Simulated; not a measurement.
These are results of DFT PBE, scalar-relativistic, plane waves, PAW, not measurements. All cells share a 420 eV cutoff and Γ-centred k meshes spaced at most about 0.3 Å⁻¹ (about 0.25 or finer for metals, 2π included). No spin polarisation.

Temperature and zero-point effects are left out.

Task: Which of these relaxed structures of Sn3Te2O is the lowest in energy?
A. Space group P6mm (No. 183), hexagonal, a = 6.388 Å, c = 5.551 Å. Sn has 2 Te at 2.95 Å, 4 Sn at 3.19 Å, 2 O at 3.19 Å and 2 Te at 3.74 Å; Te is surrounded by 3 Sn at 2.95 Å, 3 Te at 3.69 Å and 3 Sn at 3.74 Å; O is surrounded by 6 Sn at 3.19 Å (long against covalent radii, as for large ions).
B. Space group P6/mmm (No. 191), hexagonal, a = 5.913 Å, c = 5.928 Å. Sn has 4 Sn at 2.96 Å, 2 O at 2.96 Å and 4 Te at 3.42 Å; around Te lie 3 Te at 3.41 Å and 6 Sn at 3.42 Å; O is surrounded by 6 Sn at 2.96 Å (long against covalent radii, as for large ions).
C. Space group R-3m (No. 166), trigonal, a = 6.742 Å, c = 11.650 Å. Sn has 2 O at 2.75 Å, 2 Te at 3.09 Å, 4 Sn at 3.37 Å and 4 Te at 3.68 Å; around Te lie 1 Te at 2.97 Å and 3 Sn at 3.09 Å; O has 6 Sn at 2.75 Å.
D. Space group P6/mmm (No. 191), hexagonal, a = 6.765 Å, c = 4.885 Å. Around Sn lie 4 Te at 3.13 Å, 4 Sn at 3.38 Å and 4 O at 4.17 Å; around Te lie 6 Sn at 3.13 Å, 3 O at 3.91 Å and 3 Te at 3.91 Å; O has 6 Te at 3.91 Å and 12 Sn at 4.17 Å (long against covalent radii, as for large ions).

Result: C. The next of these, B, lies 0.35 eV/atom higher. C holds Te–Te pairs (shortest 2.97 Å) (bonds between like non-metal atoms; other contacts aren't counted). All come from invented guesses.

Weakly bound directions are ill-defined at this level, which has no dispersion term (P6mm), and this can change margins and order among such cells. Spin–orbit coupling, which can matter for Te, is left out. Cells relaxed within their symmetry can be saddle points. Some types were kept out of the candidates beforehand, so the set may lack a known form.
